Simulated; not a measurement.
# Two states of MgCrF6

```
Cr F Mg
1.0
     5.02114   -0.00100   -0.00838
    -2.51144    4.34044   -0.00091
    -0.00664   -2.89836    4.32668
Cr F Mg
1 6 1
Direct
  0.98790 0.96642 0.98859
  0.26684 0.91859 0.77021
  0.84859 0.10000 0.73038
  0.65064 0.51563 0.73640
  0.74515 0.11097 0.23044
  0.18354 0.94881 0.27516
  0.34643 0.47358 0.22867
  0.49048 0.01280 0.50914
```

Single point with PBE, with U_eff = 4.06 eV on Cr d (all-electron-ortho-atomic projectors). Cutoff 420 eV, PAW datasets, 5×5×4 Γ-centred k mesh, tetrahedron filling.

State A: Cr1 up (collinear spin). State B: no moments (no spin polarisation).

Task: Which state is lower, and how do they differ?

Result: State A is lower by 217.4 meV an atom at zero smearing.

```csv
state,free energy (meV/atom),largest moment in a small sphere (μB),net moment (μB/cell),gap on mesh (eV),pressure (GPa),largest force (eV/Å)
A,0.0,1.62,2.00,1.19,8.1,4.62
B,217.4,0.00,0.00,1.09,7.2,3.76
```

Origin: a strained cell with displaced atoms, so it need not be a known compound. Caveats: empty levels are not fully converged; an odd or shifted mesh can miss the band edges, so this level's true gap may be smaller; atoms or cell far from equilibrium; forces and stress under tetrahedra may miss the slope of the energy.

Of two timed runs behind this (inputs of 8 atoms), the shorter took 44 s of wall time and the longer 96 s, on one thread (processor not recorded). The program was a development build.
